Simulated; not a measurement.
# TaN/AlN/RuAl: conductance against the thickness of the layer, part 4 of 7

Aim: the conductance of TaN/AlN/RuAl junctions as the barrier thickens. The lower electrode is TaN rock salt(001), the upper one RuAl B2(001); the barrier is AlN zinc blende(001) (N and Al faces). In the first transport cell, after relaxation, the nearest pair of electrode and barrier is Ta–N at 2.21 Å, at a slant, at the lower face and Al–Al at 2.85 Å, at a slant, at the upper one. All share a net of side 3.118 Å, which strains the lower electrode by -0.2 %, the upper one by +3.9 % and the barrier by +0.2 %, against typed lattice constants near PBE's. The first steps treat the bulk electrodes alone.

PBE DFT, plane waves, PAW files (the session's first sound run).

So far, transmission at the Fermi level (a spin, zone mean): step 5 (transmission over a wide range of energy) 5.0e-4. Also channels of the lower lead: step 5 1.94.

### Step 6. Conductance, atomic planes in the barrier 4, gap between the electrodes 7.05 Å

Level of this step: PBE DFT, plane waves, PAW files; ballistic transmission by layer matching between semi-infinite leads.

System of this step: TaN/AlN/RuAl. The cell holds 43 atoms: 14 N, 12 Ta, 10 Al and 7 Ru. Its edges and angles: a = 3.118 Å, b = 3.118 Å, c = 65.498 Å, α = 90.0°, β = 90.0°, γ = 90.0°. Regions: left electrode, 24 atoms (12 N and 12 Ta); barrier, 4 atoms (2 N and 2 Al); right electrode, 15 atoms (8 Al and 7 Ru). Vacuum lies along c.

The conductance needs T(E) within ten thermal energies of the Fermi level, on steps under 1.5 kT, and a finer mesh (26×26), since the current can rest on few wavevectors.

Contents of input.yaml:

```yaml
crystal:
  lattice:
    - [3.118, 0.0, 0.0]
    - [0.0, 3.118, 0.0]
    - [0.0, 0.0, 65.4984870747]
  atoms:
    - { symbol: "N", position: [0.5, 0.5, 0.1068726976] }
    - { symbol: Ta, position: [0.0, 0.0, 0.1068726976] }
    - { symbol: "N", position: [0.0, 0.0, 0.1406274884] }
    - { symbol: Ta, position: [0.5, 0.5, 0.1406274884] }
    - { symbol: "N", position: [0.5, 0.5, 0.1743822791] }
    - { symbol: Ta, position: [0.0, 0.0, 0.1743822791] }
    - { symbol: "N", position: [0.0, 0.0, 0.2081370699] }
    - { symbol: Ta, position: [0.5, 0.5, 0.2081370699] }
    - { symbol: "N", position: [0.5, 0.5, 0.2418918607] }
    - { symbol: Ta, position: [0.0, 0.0, 0.2418918607] }
    - { symbol: "N", position: [0.0, 0.0, 0.2756466515] }
    - { symbol: Ta, position: [0.5, 0.5, 0.2756466515] }
    - { symbol: "N", position: [0.5, 0.5, 0.3094014423] }
    - { symbol: Ta, position: [0.0, 0.0, 0.3094014423] }
    - { symbol: "N", position: [0.0, 0.0, 0.3431562331] }
    - { symbol: Ta, position: [0.5, 0.5, 0.3431562331] }
    - { symbol: "N", position: [0.5, 0.5, 0.3769110239] }
    - { symbol: Ta, position: [0.0, 0.0, 0.3769110239] }
    - { symbol: "N", position: [0.0, 0.0, 0.4106658147] }
    - { symbol: Ta, position: [0.5, 0.5, 0.4106658147] }
    - { symbol: "N", position: [0.5, 0.5, 0.4444206055] }
    - { symbol: Ta, position: [0.0, 0.0, 0.4444206055] }
    - { symbol: "N", position: [0.0, 0.0, 0.4745435437] }
    - { symbol: Ta, position: [0.5, 0.5, 0.4834611977] }
    - { symbol: "N", position: [0.5, 0.0, 0.5074027649] }
    - { symbol: Al, position: [0.5, 0.5, 0.5250932237] }
    - { symbol: "N", position: [0.0, 0.5, 0.5419725469] }
    - { symbol: Al, position: [0.0, 0.0, 0.5592188027] }
    - { symbol: Al, position: [0.5, 0.5, 0.5866860762] }
    - { symbol: Ru, position: [0.0, 0.0, 0.6041796902] }
    - { symbol: Al, position: [0.5, 0.5, 0.6264064296] }
    - { symbol: Ru, position: [0.0, 0.0, 0.648633169] }
    - { symbol: Al, position: [0.5, 0.5, 0.6708599084] }
    - { symbol: Ru, position: [0.0, 0.0, 0.6930866478] }
    - { symbol: Al, position: [0.5, 0.5, 0.7153133872] }
    - { symbol: Ru, position: [0.0, 0.0, 0.7375401266] }
    - { symbol: Al, position: [0.5, 0.5, 0.759766866] }
    - { symbol: Ru, position: [0.0, 0.0, 0.7819936054] }
    - { symbol: Al, position: [0.5, 0.5, 0.8042203448] }
    - { symbol: Ru, position: [0.0, 0.0, 0.8264470842] }
    - { symbol: Al, position: [0.5, 0.5, 0.8486738236] }
    - { symbol: Ru, position: [0.0, 0.0, 0.870900563] }
    - { symbol: Al, position: [0.5, 0.5, 0.8931273024] }
kpoints:
  mp_grid: { grid: [10, 10, 1] }
scf:
  occupations: { method: fermi_dirac, width: 0.1 }
  max_iter: 150
hamiltonian:
  xc: pbe
output:
  transmission:
    kmesh: [26, 26]
    e_range: [-0.26, 0.27]
    de: 0.0375
    leads: [[10, 12], [35, 37]]
```

Launch:

```
$ dft run input.yaml --threads 4 --pin off --max-ram 12288MiB --backend cpu --events-out ev --progress --plain --runs-dir out
```

Numbers of over 12 decimals in the logs are rounded to 6 here.

Log:

```text
[...]
Crystal: 43 atoms, lattice volume = 636.771 Å³
Basis set: ecut = 420 eV, 12547 PW (Γ)
Bands: 227, of which v1, the nominal top of the filled ones, is band 184 counted from 1 (183 counted from 0)
Symmetry: 4 space group operations
[...]
k-points: 36 of 100
[...]
SCF iter   1: F=—  HF=-171118.862362 eV  |F-HF|=—  |Δ(HF+E_count)|=         —  Δρ=6.12e-3  dr2=1.47e1  ethr=1.77e-3  ⟨swp⟩=8.5  Hψ=37140  notcnv=0  defer=20
[...]
SCF iter  10: F=-171118.796755 eV  HF=-171118.796755 eV  |F-HF|=3.74e-8  |Δ(HF+E_count)|=   7.36e-9  Δρ=8.31e-7  dr2=4.29e-8  ethr=2.72e-11  ⟨swp⟩=12.2  Hψ=21598  notcnv=0
the search or the solves at the SCF's close seem to have found levels that the self-consistency loop had missed (the run counts 1). By its estimate they hold under 1e-12 electrons; where the run keeps them, the occupations were computed again with them
SCF 1 converged in 10 iterations: F = -171118.796755 eV  dr2 = 4.29e-8
[...]
transmission: 1098 of 10976 steps passed
transmission: 2196 of 10976 steps passed
[...]
transmission: 10976 of 10976 steps passed
SCF converged after 10 iterations
Free energy (F): -171118.796755 eV
[...]
Internal energy: -171118.057880 eV  (E = F + TS)
E sigma→0 (E₀):  -171118.427317 eV
Entropy (-TS):   -0.738874 eV (-17.183 meV/atom)
Fermi energy:    13.578754 eV
[...]
--- Band table (eV; the first three rows and the last of 36) ---
  k-point 0: bands = [... 180 lower, 12.9106, 13.0099, 13.0100, 13.1067, 13.3535, 13.3549, 13.3829, 13.4375, ... 39 higher]
  k-point 1: bands = [... 180 lower, 12.9067, 12.9255, 12.9320, 13.1678, 13.1752, 13.2054, 13.2543, 13.3242, ... 39 higher]
  k-point 2: bands = [... 180 lower, 12.7555, 12.7720, 12.8126, 12.9017, 12.9933, 13.0059, 13.0917, 13.0974, ... 39 higher]
  k-point 35: bands = [... 180 lower, 14.1517, 14.2847, 14.2910, 14.4853, 14.5699, 14.6027, 14.6587, 14.6911, ... 39 higher]
--- Transmission ---
  basis      : 89 plane waves across, 56 finite elements along
  points     : 196, standing for a mesh of 26 x 26
  filling    : by the input's occupations and mesh, since the crystals that have channels conduct as metals do. If one of these is a semiconductor, that mesh has misplaced its level
[...]
filled         : 3.3 meV under the level at which it is neutral
    channels       : 1.804734e0 a spin
    conductance    : 1.4556e15 S/m² at 300 K; may be off by some 0.0 % by where its bands' edges are placed, 6.1 % from the k-mesh, 0.0 % from the distance to neutral
    slowest decay  : 0.0035 /Å at (0.4231, 0.3462)
[...]
filled         : 37.4 meV over the level at which it is neutral
    channels       : 1.579882e0 a spin
[...]
slowest decay  : 0.0945 /Å at (0.1923, 0.1923)
  junction   : crystal 0 to crystal 1, 18.46 to 46.82 Å
    transmission   : 2.039623e-2 a spin
    conductance    : 1.7284e13 S/m² at 300 K (1.8932e13 on every other point, 1.6927e13 on every other energy)
    error estimate : 2.1 % from the energy spacing and 0.1 % from band edges of the leads and from resonances (wavevectors taken as independent; lower de), 17.7 % from the k-mesh, 12.9 % from the steps of its leads' Hamiltonians or their offsets (lay more layers), 2.0 % from the distance to neutral
    resistance     : 5.7115e-2 Ω µm² beyond half of each lead's own
```

The job ended after 13 min (4 threads of Arm Neoverse V2, shared host; peak memory 5.3 GiB; 39 min of CPU time).

Numbers from this step:

```yaml
free_energy: -171118.7968 eV
fermi_energy: 13.58 eV
transmission_at_the_fermi_level_a_spin_zone_mean: 0.02040
channels_of_the_lower_lead: 1.805
channels_of_the_upper_lead: 1.580
potential_step_in_the_lower_lead: 7.3 meV
ballistic_conductance_of_the_lower_lead: 1.46e15 S/m²
ballistic_conductance_of_the_upper_lead: 1.26e15 S/m²
junction_conductance: 1.73e13 S/m²
error_estimates_by_source_in_the_log_s_order: 2.1, 0.1, 17.7, 12.9, 2 %
resistance_area_product_beyond_the_leads: 0.05711 Ω um²
```

One spin. The transmission, zone mean by energy, zero at the Fermi level:

```csv
energy (eV),"transmission, zone mean"
-0.260,0.0345
-0.223,0.0319
-0.185,0.0289
-0.147,0.0262
-0.110,0.0227
-0.072,0.0203
-0.035,0.0229
0.003,0.0204
0.040,0.0200
0.077,0.0181
0.115,0.0202
0.152,0.0203
0.190,0.0201
0.228,0.0289
0.265,0.0243
```

One spin. Table of open channels, zone mean by energy, zero at the Fermi level:

```csv
energy (eV),lower lead,upper lead
-0.260,1.78,2.00
-0.223,1.84,1.95
-0.185,1.83,1.87
-0.147,1.80,1.83
-0.110,1.80,1.77
-0.072,1.82,1.72
-0.035,1.82,1.63
0.003,1.80,1.58
0.040,1.84,1.51
0.077,1.84,1.43
0.115,1.87,1.38
0.152,1.85,1.31
0.190,1.91,1.22
0.228,1.96,1.15
0.265,1.94,1.05
```

Transmission over k1 and k2. At 0.0025 eV from the Fermi level; zeros and values more than six decades under the largest are shown at that floor.

log10 of the mean of each cell. Values, 12 rows by 16 columns:
```
-1.5 -1.4 -1.7 -1.5 -1.2 -1.2 -1.0 -4.2 -5.0 -1.6 -1.0 -1.2 -1.3 -1.9 -1.5 -1.4
-1.7 -1.5 -1.6 -1.1 -1.0 -1.2 -2.0 -3.9 -4.5 -3.6 -1.5 -1.1 -1.0 -1.3 -1.4 -1.6
-1.7 -1.3 -1.6 -1.8 -1.8 -2.4 -3.9 -5.1 -4.9 -5.2 -3.4 -2.0 -1.7 -1.9 -1.4 -1.4
-2.2 -2.2 -2.2 -2.2 -2.4 -4.8 -4.1 -4.4 -4.6 -4.2 -4.2 -3.0 -2.2 -2.2 -2.2 -2.2
-2.3 -2.4 -2.6 -2.1 -2.2 -4.7 -3.0 -2.8 -3.2 -2.9 -3.3 -3.6 -1.9 -2.7 -2.5 -2.3
-5.1 -5.1 -4.4 -2.9 -2.9 -4.8 -1.4 -1.2 -3.4 -1.0 -2.3 -3.2 -3.0 -3.0 -4.7 -5.3
-3.3 -3.3 -3.7 -2.6 -2.6 -4.6 -2.0 -1.9 -3.0 -1.7 -2.7 -3.1 -2.5 -3.0 -3.5 -3.3
-2.0 -2.1 -2.2 -2.0 -2.2 -4.7 -3.6 -3.7 -4.2 -3.6 -3.8 -4.3 -1.9 -2.2 -2.2 -2.1
-1.9 -1.9 -2.0 -2.4 -2.2 -4.7 -4.6 -4.7 -4.7 -4.7 -4.5 -2.7 -2.2 -2.4 -1.9 -1.9
-2.0 -1.3 -1.5 -1.4 -1.3 -1.6 -2.8 -4.6 -5.0 -4.4 -2.3 -1.4 -1.3 -1.6 -1.3 -1.5
-1.5 -1.5 -1.8 -1.2 -1.1 -1.1 -1.1 -3.9 -4.5 -1.8 -1.0 -1.1 -1.1 -1.4 -1.6 -1.5
-1.6 -1.2 -1.4 -1.7 -1.2 -1.2 -1.5 -4.4 -5.9 -2.2 -1.3 -1.2 -1.3 -2.8 -1.2 -1.3
```
Columns: k1 (b1) from -0.5 to 0.462; rows upwards: k2 (b2) from -0.5 to 0.462.

G = 1.7e13 S/m² (1/G = 0.0579 Ω µm²). The largest error estimate is 18 %, from the mesh across the current. In the worse lead the potential repeats within 9.2 meV, which the program lets pass, though it still puts 13 % of error on the junction's conductance through them. By hand, Landauer's formula with T at one energy: G = (e²/h) ΣT / A = 3.874e-5 S × 0.0408 / 9.722 Å² = 1.6e13 S/m², with T summed over both spins. The printed value averages T over the Fermi window and is 1.1 times this.

### Step 7. Conductance on a fine mesh, atomic planes in the barrier 6, gap between the electrodes 9.25 Å

System of this step: TaN/AlN/RuAl. The cell holds 45 atoms: 15 N, 12 Ta, 11 Al and 7 Ru. Cell: a = 3.118 Å, b = 3.118 Å, c = 67.699 Å, α = 90.0°, β = 90.0°, γ = 90.0°. Regions: left electrode, 24 atoms (12 N and 12 Ta); barrier, 6 atoms (3 N and 3 Al); right electrode, 15 atoms (8 Al and 7 Ru). Vacuum lies along c.

Barrier layers are added or taken out in the middle, and the relaxed faces stay.

Contents of input.yaml:

```yaml
crystal:
  lattice:
    - [3.118, 0.0, 0.0]
    - [0.0, 3.118, 0.0]
    - [0.0, 0.0, 67.6986362855]
  atoms:
    - { symbol: "N", position: [0.5, 0.5, 0.103399424] }
    - { symbol: Ta, position: [0.0, 0.0, 0.103399424] }
    - { symbol: "N", position: [0.0, 0.0, 0.1360572123] }
    - { symbol: Ta, position: [0.5, 0.5, 0.1360572123] }
    - { symbol: "N", position: [0.5, 0.5, 0.1687150005] }
    - { symbol: Ta, position: [0.0, 0.0, 0.1687150005] }
    - { symbol: "N", position: [0.0, 0.0, 0.2013727888] }
    - { symbol: Ta, position: [0.5, 0.5, 0.2013727888] }
    - { symbol: "N", position: [0.5, 0.5, 0.234030577] }
    - { symbol: Ta, position: [0.0, 0.0, 0.234030577] }
    - { symbol: "N", position: [0.0, 0.0, 0.2666883653] }
    - { symbol: Ta, position: [0.5, 0.5, 0.2666883653] }
    - { symbol: "N", position: [0.5, 0.5, 0.2993461535] }
    - { symbol: Ta, position: [0.0, 0.0, 0.2993461535] }
    - { symbol: "N", position: [0.0, 0.0, 0.3320039418] }
    - { symbol: Ta, position: [0.5, 0.5, 0.3320039418] }
    - { symbol: "N", position: [0.5, 0.5, 0.36466173] }
    - { symbol: Ta, position: [0.0, 0.0, 0.36466173] }
    - { symbol: "N", position: [0.0, 0.0, 0.3973195182] }
    - { symbol: Ta, position: [0.5, 0.5, 0.3973195182] }
    - { symbol: "N", position: [0.5, 0.5, 0.4299773065] }
    - { symbol: Ta, position: [0.0, 0.0, 0.4299773065] }
    - { symbol: "N", position: [0.0, 0.0, 0.4591212744] }
    - { symbol: Ta, position: [0.5, 0.5, 0.467749112] }
    - { symbol: "N", position: [0.5, 0.0, 0.4909125983] }
    - { symbol: Al, position: [0.5, 0.5, 0.508028132] }
    - { symbol: "N", position: [0.0, 0.5, 0.5243588912] }
    - { symbol: Al, position: [0.0, 0.0, 0.5404670485] }
    - { symbol: "N", position: [0.5, 0.0, 0.5566702282] }
    - { symbol: Al, position: [0.5, 0.5, 0.5735438239] }
    - { symbol: Al, position: [0.0, 0.0, 0.6001184339] }
    - { symbol: Ru, position: [0.5, 0.5, 0.6170435201] }
    - { symbol: Al, position: [0.0, 0.0, 0.638547909] }
    - { symbol: Ru, position: [0.5, 0.5, 0.6600522979] }
    - { symbol: Al, position: [0.0, 0.0, 0.6815566868] }
    - { symbol: Ru, position: [0.5, 0.5, 0.7030610758] }
    - { symbol: Al, position: [0.0, 0.0, 0.7245654647] }
    - { symbol: Ru, position: [0.5, 0.5, 0.7460698536] }
    - { symbol: Al, position: [0.0, 0.0, 0.7675742425] }
    - { symbol: Ru, position: [0.5, 0.5, 0.7890786314] }
    - { symbol: Al, position: [0.0, 0.0, 0.8105830203] }
    - { symbol: Ru, position: [0.5, 0.5, 0.8320874092] }
    - { symbol: Al, position: [0.0, 0.0, 0.8535917981] }
    - { symbol: Ru, position: [0.5, 0.5, 0.8750961871] }
    - { symbol: Al, position: [0.0, 0.0, 0.896600576] }
kpoints:
  mp_grid: { grid: [10, 10, 1] }
scf:
  occupations: { method: fermi_dirac, width: 0.1 }
  max_iter: 150
hamiltonian:
  xc: pbe
output:
  transmission:
    kmesh: [26, 26]
    e_range: [-0.26, 0.27]
    de: 0.0375
    leads: [[10, 12], [37, 39]]
```

Log:

```text
[...]
Crystal: 45 atoms, lattice volume = 658.161 Å³
Basis set: ecut = 420 eV, 12987 PW (Γ)
Bands: 233, of which v1, the nominal top of the filled ones, is band 188 counted from 1 (187 counted from 0)
Symmetry: 4 space group operations
[...]
k-points: 36 of 100
[...]
SCF iter   1: F=—  HF=-172043.064155 eV  |F-HF|=—  |Δ(HF+E_count)|=         —  Δρ=6.13e-3  dr2=1.32e1  ethr=1.77e-3  ⟨swp⟩=9.0  Hψ=38697  notcnv=0  defer=25
[...]
SCF iter  10: F=-172042.992752 eV  HF=-172042.992752 eV  |F-HF|=4.55e-8  |Δ(HF+E_count)|=   1.98e-9  Δρ=7.97e-7  dr2=5.23e-8  ethr=2.66e-11  ⟨swp⟩=12.2  Hψ=25852  notcnv=0
SCF 1 converged in 10 iterations: F = -172042.992752 eV  dr2 = 5.23e-8
[...]
transmission: 1157 of 11564 steps passed
transmission: 2313 of 11564 steps passed
[...]
transmission: 11564 of 11564 steps passed
SCF converged after 10 iterations
Free energy (F): -172042.992752 eV
[...]
Internal energy: -172042.251243 eV  (E = F + TS)
E sigma→0 (E₀):  -172042.621998 eV
Entropy (-TS):   -0.741509 eV (-16.478 meV/atom)
Fermi energy:    13.433175 eV
[...]
--- Band table (eV; the first three rows and the last of 36) ---
  k-point 0: bands = [... 184 lower, 12.7647, 12.8644, 12.8645, 12.9617, 13.2076, 13.2090, 13.2374, 13.2618, ... 41 higher]
  k-point 1: bands = [... 184 lower, 12.7628, 12.7796, 12.7867, 13.0220, 13.0297, 13.0598, 13.1094, 13.1784, ... 41 higher]
  k-point 2: bands = [... 184 lower, 12.6156, 12.6252, 12.6670, 12.7566, 12.8526, 12.8599, 12.9466, 12.9517, ... 41 higher]
  k-point 35: bands = [... 184 lower, 14.0026, 14.1375, 14.1461, 14.3398, 14.4244, 14.4497, 14.5132, 14.5245, ... 41 higher]
--- Transmission ---
  basis      : 89 plane waves across, 59 finite elements along
  points     : 196, standing for a mesh of 26 x 26
[...]
filled         : 3.0 meV under the level at which it is neutral
    channels       : 1.804734e0 a spin
[...]
slowest decay  : 0.0036 /Å at (0.4231, 0.3462)
[...]
filled         : 37.3 meV over the level at which it is neutral
    channels       : 1.579882e0 a spin
[...]
slowest decay  : 0.0944 /Å at (0.1923, 0.1923)
  junction   : crystal 0 to crystal 1, 18.46 to 49.02 Å
    transmission   : 8.840584e-3 a spin
[...]
resistance     : 2.4328e-1 Ω µm² beyond half of each lead's own
```

Elapsed: 14 min, on 4 threads; peak memory 5.6 GiB.

This step gave:

- free energy: -172042.9928 eV
- Fermi energy: 13.43 eV
- transmission at the Fermi level (a spin, zone mean): 0.008841
- potential step in the lower lead: 7.4 meV
- junction conductance: 4.10e12 S/m²
- error estimates by source, in the log's order: 1.5, 0.2, 30.4, 21.9, 12 %
- resistance-area product beyond the leads: 0.2433 Ω um²

One spin. Table of transmission, zone mean by energy, zero at the Fermi level:

```csv
energy (eV),"transmission, zone mean"
-0.260,0.00616
-0.223,0.00490
-0.185,0.00478
-0.147,0.00363
-0.110,0.00322
-0.072,0.00312
-0.035,0.00358
0.003,0.00884
0.040,0.00740
0.077,0.00536
0.115,0.00620
0.152,0.0103
0.190,0.00503
0.228,0.00734
0.265,0.00446
```

One spin. Open channels, zone mean against energy, zero at the Fermi level:

```csv
energy (eV),lower lead,upper lead
-0.260,1.78,2.00
-0.223,1.84,1.95
-0.185,1.83,1.87
-0.147,1.80,1.83
-0.110,1.80,1.77
-0.072,1.80,1.72
-0.035,1.81,1.63
0.003,1.80,1.58
0.040,1.84,1.51
0.077,1.84,1.43
0.115,1.87,1.38
0.152,1.85,1.31
0.190,1.91,1.22
0.228,1.96,1.15
0.265,1.94,1.05
```

Transmission over k1 and k2. At 0.0025 eV from the Fermi level; zeros and values more than six decades under the largest are shown at that floor.

log10 of the mean of each cell; the least values stand at a floor. Values, 12 rows by 16 columns:
```
-1.9 -1.7 -1.9 -2.6 -2.8 -2.5 -1.1 -1.1 -5.6 -0.9 -1.8 -2.7 -2.8 -2.7 -1.7 -1.7
-3.0 -2.6 -2.2 -2.4 -2.5 -2.3 -3.0 -5.2 -6.3 -4.1 -2.5 -2.4 -2.5 -2.2 -2.3 -2.8
-2.3 -2.0 -1.7 -2.1 -3.1 -3.1 -4.2 -5.7 -6.3 -5.5 -3.6 -3.1 -2.8 -1.8 -1.8 -2.2
-3.3 -3.2 -2.8 -2.6 -3.5 -5.0 -5.3 -5.5 -5.9 -5.4 -5.2 -4.4 -3.1 -2.5 -2.9 -3.3
-4.2 -4.3 -4.2 -3.2 -3.8 -5.0 -3.9 -3.5 -3.8 -3.7 -4.2 -4.5 -3.5 -3.3 -4.2 -4.3
-6.3 -6.3 -6.2 -6.1 -5.3 -6.3 -1.3 -1.1 -4.2 -0.9 -2.7 -5.6 -5.5 -6.3 -6.3 -6.3
-5.0 -5.1 -5.4 -4.8 -4.4 -5.7 -1.3 -1.1 -3.7 -0.9 -3.3 -4.9 -4.4 -6.0 -5.2 -5.1
-4.0 -4.1 -3.7 -2.7 -3.6 -4.8 -4.8 -4.9 -5.3 -4.8 -4.9 -4.4 -3.2 -2.8 -3.9 -4.1
-2.5 -2.4 -2.1 -2.3 -3.3 -4.2 -5.3 -5.5 -6.0 -5.4 -5.3 -3.9 -2.9 -2.1 -2.2 -2.5
-2.6 -2.1 -1.7 -2.2 -2.7 -2.6 -3.5 -6.0 -6.3 -5.7 -2.9 -2.6 -2.7 -1.9 -1.8 -2.4
-2.6 -2.4 -2.3 -2.4 -2.5 -2.4 -1.3 -1.2 -5.6 -0.9 -2.3 -2.5 -2.5 -2.4 -2.2 -2.5
-1.7 -1.5 -1.8 -3.3 -2.9 -2.4 -1.6 -1.9 -6.3 -1.6 -1.8 -2.6 -3.0 -3.6 -1.5 -1.6
```
Columns: k1 (b1) from -0.5 to 0.462; rows upwards: k2 (b2) from -0.5 to 0.462.

G = 4.1e12 S/m² (1/G = 0.244 Ω µm²), 0.24 times the step before of this kind. The largest error estimate is 30 %, from the mesh across the current. In the worse lead the potential repeats within 9.2 meV, which the program lets pass, though it still puts 22 % of error on the junction's conductance through them.

[end of part 4 of 7]

[Logs are printed without paths, hosts, clocks, repeated set-up lines and the standing remarks that a program may print on its own settings, such as how far it seeks lower states.]

[Hosts, paths, dates, database ids (printed as entryN), source tags and the programs' standing remarks are cut or masked in the printed files.]
